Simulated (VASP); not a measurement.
# MoS2 in VASP: notebook

The runs below take MoS2 through single point, with PBE+D3(BJ).

Everything below comes from runs of VASP 6.6.1. Logs are shortened: lines on timing, memory, paths and dates and some standing lists are left out, and cuts for length are marked.

### Step 1. Starting point

The cell holds a slab with vacuum, 3 atoms: a = 3.136 Å, b = 3.136 Å, c = 32.000 Å, α = 90.00°, β = 90.00°, γ = 120.00°.

The cell was built by a generator and needn't be a form met in nature.

### Step 2. Single point, PBE+D3(BJ)

INCAR

```
  ALGO = Fast
  DIPOL = 0.5 0.5 0.500
  EDIFF = 1E-7
  ENCUT = 520
  GGA = PE
  IDIPOL = 3
  ISIF = 2
  ISMEAR = 0
  IVDW = 12
  LASPH = True
  LCHARG = False
  LDIPOL = True
  LREAL = False
  LWAVE = False
  NBANDS = 20
  NELM = 100
  PREC = Accurate
  SIGMA = 0.1
```

KPOINTS

```
k-points
0
Gamma
  18 18 1
```

POSCAR

```
MoS2
1.0
    3.1358730797      0.0000000000      0.0000000000
   -1.5679365398      2.7157457501      0.0000000000
    0.0000000000      0.0000000000     32.0000000000
Mo S
1 2
Direct
    0.0000000000      0.0000000000      0.5000000000
    0.3333333333      0.6666666667      0.5502572013
    0.6666666667      0.3333333333      0.4497427987
```

Potentials or basis: VASP PAW PBE potentials, release 64 (Mo_sv, S).

Run with:

```sh
$ cat potpaw_PBE.64/Mo_sv/POTCAR potpaw_PBE.64/S/POTCAR > POTCAR
$ mpirun -np 1 vasp_std > vasp.out
```

OUTCAR:

```text
EDIFF = 1E-7
   ENCUT = 520
   GGA = PE
   ISIF = 2
   ISMEAR = 0
   IVDW = 12
   LASPH = True
   LREAL = False
   NELM = 100
   PREC = Accurate
 IVDW          = 12

 ion  position               nearest neighbor table
   1  0.000  0.000  0.500-   2 2.42   3 2.42   3 2.42   2 2.42   3 2.42   2 2.42
   2  0.333  0.667  0.550-   1 2.42   1 2.42   1 2.42
   3  0.667  0.333  0.450-   1 2.42   1 2.42   1 2.42

  LATTYP: Found a hexagonal cell.
 ALAT       =     3.1358730797
 C/A-ratio  =    10.2044946293

  Lattice vectors:

 A1 = (   3.1358730797,   0.0000000000,   0.0000000000)
 A2 = (  -1.5679365398,   2.7157457501,   0.0000000000)
 A3 = (   0.0000000000,   0.0000000000,  32.0000000000)

Analysis of symmetry for initial positions (statically):
=====================================================================
 Subroutine PRICEL returns:
 Original cell was already a primitive cell.

 Routine SETGRP: Setting up the symmetry group for a
 hexagonal supercell.

 Subroutine GETGRP returns: Found 12 space group operations
 (whereof 12 operations were pure point group operations)
 out of a pool of 24 trial point group operations.

The static configuration has the point symmetry D_3d.

Analysis of symmetry for dynamics (positions and initial velocities):
=====================================================================
 Subroutine PRICEL returns:
 Original cell was already a primitive cell.

 Routine SETGRP: Setting up the symmetry group for a
 hexagonal supercell.

 Subroutine GETGRP returns: Found 12 space group operations
 (whereof 12 operations were pure point group operations)
 out of a pool of 24 trial point group operations.

The dynamic configuration has the point symmetry D_3d.

 Subroutine INISYM returns: Found 12 space group operations
 (whereof 12 operations are pure point group operations),
 and found     1 'primitive' translations

----------------------------------------------------------------------------------------

                                     Primitive cell

  volume of cell :     272.5195

  direct lattice vectors                    reciprocal lattice vectors
     3.135873080  0.000000000  0.000000000     0.318890457  0.184111491  0.000000000
    -1.567936540  2.715745750  0.000000000     0.000000000  0.368222983  0.000000000
     0.000000000  0.000000000 32.000000000     0.000000000  0.000000000  0.031250000

  length of vectors
     3.135873080  3.135873080 32.000000000     0.368222983  0.368222983  0.031250000

  position of ions in fractional coordinates (direct lattice)
     0.000000000  0.000000000  0.500000000
     0.333333333  0.666666667  0.550257201
     0.666666667  0.333333333  0.449742799

  ion indices of the primitive-cell ions
   primitive index   ion index
                 1           1
                 2           2
                 3           3

----------------------------------------------------------------------------------------

 KPOINTS: k-points

Automatic generation of k-mesh.
 Grid dimensions read from file:
 generate k-points for:   18   18    1

 Generating k-lattice:

  Cartesian coordinates                     Fractional coordinates (reciprocal lattice)
     0.017716137  0.010228416  0.000000000     0.055555556  0.000000000  0.000000000
     0.000000000  0.020456832  0.000000000     0.000000000  0.055555556  0.000000000
     0.000000000  0.000000000  0.031250000     0.000000000  0.000000000  1.000000000

  Length of vectors
     0.020456832  0.020456832  0.031250000

  Shift w.r.t. Gamma in fractional coordinates (k-lattice)
     0.000000000  0.000000000  0.000000000

 Subroutine IBZKPT returns following result:
 ===========================================

 Found     37 irreducible k-points:

 Following reciprocal coordinates:
            Coordinates               Weight
  0.000000  0.000000  0.000000      1.000000
  0.055556  0.000000  0.000000      6.000000
  0.111111  0.000000  0.000000      6.000000
  0.166667  0.000000  0.000000      6.000000
  0.222222  0.000000  0.000000      6.000000
  0.277778 -0.000000  0.000000      6.000000
[... 16 lines left out ...]
  0.333333  0.111111  0.000000     12.000000
  0.388889  0.111111  0.000000     12.000000
 [... further k-points ...]
   k-points           NKPTS =     37   k-points in BZ     NKDIM =     37   number of bands    NBANDS=     20
   number of dos      NEDOS =    301   number of ions     NIONS =      3
   total plane-waves  NPLWV = 138240
   dimension x,y,z NGX =    24 NGY =   24 NGZ =  240
   dimension x,y,z NGXF=    48 NGYF=   48 NGZF=  480
   ions per type =               1   2
   NGX,Y,Z   is equivalent  to a cutoff of  12.72, 12.72, 12.47 a.u.
   NGXF,Y,Z  is equivalent  to a cutoff of  25.45, 25.45, 24.94 a.u.
 SYSTEM =  unknown system
   PREC   = accura    normal or accurate (medium, high low for compatibility)
   ISTART =      0    job   : 0-new  1-cont  2-samecut
   ICHARG =      2    charge: 1-file 2-atom 10-const
   ISPIN  =      1    spin polarized calculation?
   LNONCOLLINEAR =      F non collinear calculations
   LSORBIT =      F    spin-orbit coupling
   LASPH  =      T    aspherical Exc in radial PAW
   ENCUT  =  520.0 eV  38.22 Ry    6.18 a.u.   5.83  5.83 59.50*2*pi/ulx,y,z
   NELM   =    100;   NELMIN=  2; NELMDL= -5     # of ELM steps
   EDIFF  = 0.1E-06   stopping-criterion for ELM
   LREAL  =      F    real-space projection
   EDIFFG = 0.1E-05   stopping-criterion for IOM
   NSW    =      0    number of steps for IOM
   IBRION =     -1    ionic relax: 0-MD 1-quasi-New 2-CG
   NFREE  =      0    steps in history (QN), initial steepest desc. (CG)
   ISIF   =      2    stress and relaxation
   ISYM   =      2    0-nonsym 1-usesym 2-fastsym
   POTIM  = 0.5000    time-step for ionic-motion
   TEBEG  =    0.0;   TEEND  =   0.0 temperature during run
   PSTRESS=    0.0 pullay stress
   NELECT =      26.0000    total number of electrons
   NUPDOWN=      -1.0000    fix difference up-down
   EMIN   =  10.00;   EMAX   =-10.00  energy-range for DOS
   EFERMI =   0.00;   METHOD = LEGACY
   ISMEAR =     0;   SIGMA  =   0.10  broadening in eV -4-tet -1-fermi 0-gaus
   EFERMI_NEDOS =   21; number of points for ismear=-14 and -15
   IALGO  =     68    algorithm
   IMIX   =      4    mixing-type and parameters
     AMIX     =   0.40;   BMIX     =  1.00
     AMIX_MAG =   1.60;   BMIX_MAG =  1.00
  volume/ion in A,a.u.               =      90.84       613.02
  Fermi-wavevector in a.u.,A,eV,Ry     =   0.748055  1.413619  7.613630  0.559586
  Thomas-Fermi vector in A             =   1.844253
   LORBIT       =      0    0 simple, 1 ext, 2 COOP (PROOUT), +10 PAW based schemes
   GGA     = PE    functional components
   LHFCALC =     F    Hartree Fock is set to
   AEXX    =    0.0000 exact exchange contribution
   IVDW    =    12    specifies the selected vdW correction
   LEPSILON=     F    determine dielectric tensor
   LRPA    =     F    only Hartree local field effects (RPA)
 non-spin polarized calculation
 RMM-DIIS sequential band-by-band and
 Gauss-broadening in eV      SIGMA  =   0.10
  energy-cutoff  :      520.00
  volume of cell :      272.52
 maximum number of plane-waves:      7388
 NGX is ok and might be reduce to    24
   NGX = 11   NGY = 11   NGZ =119

 dipolmoment           0.000000      0.000000      0.000000 electrons x Angstroem

 number of electron      26.0000003 magnetization

 dipolmoment           0.000000      0.000000     -0.000000 electrons x Angstroem

 Free energy of the ion-electron system (eV)
  ---------------------------------------------------
  ext. energy  EPLUGINS =         0.00000000
  ---------------------------------------------------
  free energy    TOTEN  =       -21.00241348 eV

  energy without entropy =      -20.99442022  energy(sigma->0) =      -20.99841685

 E-fermi :  -2.5281     XC(G=0):  -2.4605

 val. band max:       -2.5672644615   @ k =   0.2222   0.2222   0.0000
 cond. band min:      -2.5265116350   @ k =   0.1667   0.1667   0.0000
 fundamental gap:      0.0407528264
 Fermi energy:        -2.5281098209

 k-point     1 :       0.0000    0.0000    0.0000
  band No.  band energies     occupation
      1     -64.3319      2.00000
      2     -38.4113      2.00000
      3     -38.2744      2.00000
      4     -38.2744      2.00000
      5     -17.5103      2.00000
      6     -16.3976      2.00000
[... 12 lines left out ...]
     19       2.0550      0.00000
     20       2.5655      0.00000

 k-point     2 :       0.0556    0.0000    0.0000
  band No.  band energies     occupation
      1     -64.3306      2.00000
      2     -38.4088      2.00000
      3     -38.2875      2.00000
      4     -38.2774      2.00000
      5     -17.4596      2.00000
      6     -16.3789      2.00000
[... 12 lines left out ...]
     19       2.1274      0.00000
     20       2.6287      0.00000

 k-point     3 :       0.1111    0.0000    0.0000
  band No.  band energies     occupation
      1     -64.3267      2.00000
      2     -38.4014      2.00000
      3     -38.3250      2.00000
      4     -38.2860      2.00000
      5     -17.3105      2.00000
      6     -16.3241      2.00000
[... 12 lines left out ...]
     19       2.3388      0.00000
     20       2.8188      0.00000

 k-point     4 :       0.1667    0.0000    0.0000
  band No.  band energies     occupation
      1     -64.3207      2.00000
      2     -38.3906      2.00000
      3     -38.3815      2.00000
      4     -38.2991      2.00000
      5     -17.0728      2.00000
      6     -16.2366      2.00000
[... 12 lines left out ...]
     19       2.6784      0.00000
     20       3.1333      0.00000

 k-point     5 :       0.2222    0.0000    0.0000
  band No.  band energies     occupation
      1     -64.3133      2.00000
      2     -38.4515      2.00000
      3     -38.3761      2.00000
      4     -38.3151      2.00000
      5     -16.7655      2.00000
      6     -16.1201      2.00000
[... 12 lines left out ...]
     19       3.1315      0.00000
     20       3.5710      0.00000

 k-point     6 :       0.2778   -0.0000    0.0000
  band No.  band energies     occupation
      1     -64.3055      2.00000
      2     -38.5244      2.00000
      3     -38.3613      2.00000
      4     -38.3321      2.00000
      5     -16.4265      2.00000
      6     -15.9693      2.00000
[... 12 lines left out ...]
     19       3.6661      0.00000
     20       4.4343      0.00000

 k-point     7 :       0.3333    0.0000    0.0000
  band No.  band energies     occupation
      1     -64.2981      2.00000
      2     -38.5923      2.00000
      3     -38.3480      2.00000
      4     -38.3473      2.00000
      5     -16.1385      2.00000
      6     -15.7470      2.00000
[... 12 lines left out ...]
     19       3.9712      0.00000
     20       4.1256      0.00000
[... 277 lines left out ...]
 k-point    20 :       0.1667    0.1111    0.0000
  band No.  band energies     occupation
      1     -64.3105      2.00000
      2     -38.4688      2.00000
      3     -38.3710      2.00000
      4     -38.3306      2.00000
      5     -16.6354      2.00000
      6     -16.0769      2.00000
[... 12 lines left out ...]
     19       3.3218      0.00000
     20       3.7586      0.00000

 k-point    21 :       0.2222    0.1111    0.0000
  band No.  band energies     occupation
      1     -64.3031      2.00000
      2     -38.5318      2.00000
      3     -38.3588      2.00000
      4     -38.3506      2.00000
      5     -16.3010      2.00000
      6     -15.9383      2.00000
[... 12 lines left out ...]
     19       3.8522      0.00000
     20       4.7047      0.00000

 k-point    22 :       0.2778    0.1111    0.0000
  band No.  band energies     occupation
      1     -64.2962      2.00000
      2     -38.5903      2.00000
      3     -38.3732      2.00000
      4     -38.3433      2.00000
      5     -16.0175      2.00000
      6     -15.7311      2.00000
[... 12 lines left out ...]
     19       4.2081      0.00000
     20       4.4135      0.00000

 k-point    23 :       0.3333    0.1111    0.0000
  band No.  band energies     occupation
      1     -64.2905      2.00000
      2     -38.6376      2.00000
      3     -38.3895      2.00000
      4     -38.3328      2.00000
      5     -15.8640      2.00000
      6     -15.4378      2.00000
[... 12 lines left out ...]
     19       4.1433      0.00000
     20       4.9209      0.00000

 k-point    24 :       0.3889    0.1111    0.0000
  band No.  band energies     occupation
      1     -64.2868      2.00000
      2     -38.6682      2.00000
      3     -38.4003      2.00000
      4     -38.3259      2.00000
      5     -15.7871      2.00000
      6     -15.1910      2.00000
[... 12 lines left out ...]
     19       4.0537      0.00000
     20       5.4649      0.00000

 [... further k-points ...]

------------------------ aborting loop because EDIFF is reached ----------------------------------------

 vacuum level on the upper side and lower side of the slab       (xc-potential included)        -0.007        -0.007

 Edisp (eV)   -0.96249

 E8    (eV) :    -0.4170

  FORCE on cell =-STRESS in cart. coord.  units (eV):
  Direction    XX          YY          ZZ          XY          YZ          ZX
  --------------------------------------------------------------------------------------
  -------------------------------------------------------------------------------------
  Total      -0.03033    -0.03033    -0.05757    -0.00000     0.00000    -0.00000
  in kB      -0.17833    -0.17833    -0.33846    -0.00000     0.00000    -0.00000
  external pressure =       -0.23 kB  Pullay stress =        0.00 kB

 VOLUME and BASIS-vectors are now :
 -----------------------------------------------------------------------------
  energy-cutoff  :      520.00
  volume of cell :      272.52
      direct lattice vectors                 reciprocal lattice vectors
     3.135873080  0.000000000  0.000000000     0.318890457  0.184111491  0.000000000
    -1.567936540  2.715745750  0.000000000     0.000000000  0.368222983  0.000000000
     0.000000000  0.000000000 32.000000000     0.000000000  0.000000000  0.031250000

 POSITION                                       TOTAL-FORCE (eV/Angst)
 -----------------------------------------------------------------------------------
      0.00000      0.00000     16.00000        -0.000000      0.000000     -0.000000
     -0.00000      1.81050     17.60823         0.000000      0.000000     -0.010102
      1.56794      0.90525     14.39177        -0.000000     -0.000000      0.010102
 -----------------------------------------------------------------------------------
    total drift:                                0.000000     -0.000000      0.000000

  FREE ENERGIE OF THE ION-ELECTRON SYSTEM (eV)
  ---------------------------------------------------
  free  energy   TOTEN  =       -21.9649017224 eV

  energy  without entropy=      -21.9569084598  energy(sigma->0) =      -21.96090509

 vacuum level on the upper side and lower side of the slab         2.503         2.503
```

Run time: 2.2 min. Hardware: 1 thread of Intel Xeon 6975P-C (Granite Rapids), shared host; peak memory 0.48 GiB.

What came out:

```yaml
Free_energy: -21.9649 eV
Largest_force: 0.010 eV/Å
Band_gap_on_the_k_mesh: none (metal or under the smearing width)
Dispersion_energy_per_atom: -0.321 eV
```

Forces in eV/Å, atoms in the order of the input:
```
Mo   0.000  0.000  0.000
S    0.000  0.000 -0.010
S    0.000  0.000  0.010
```

[end of part 1 of 2]
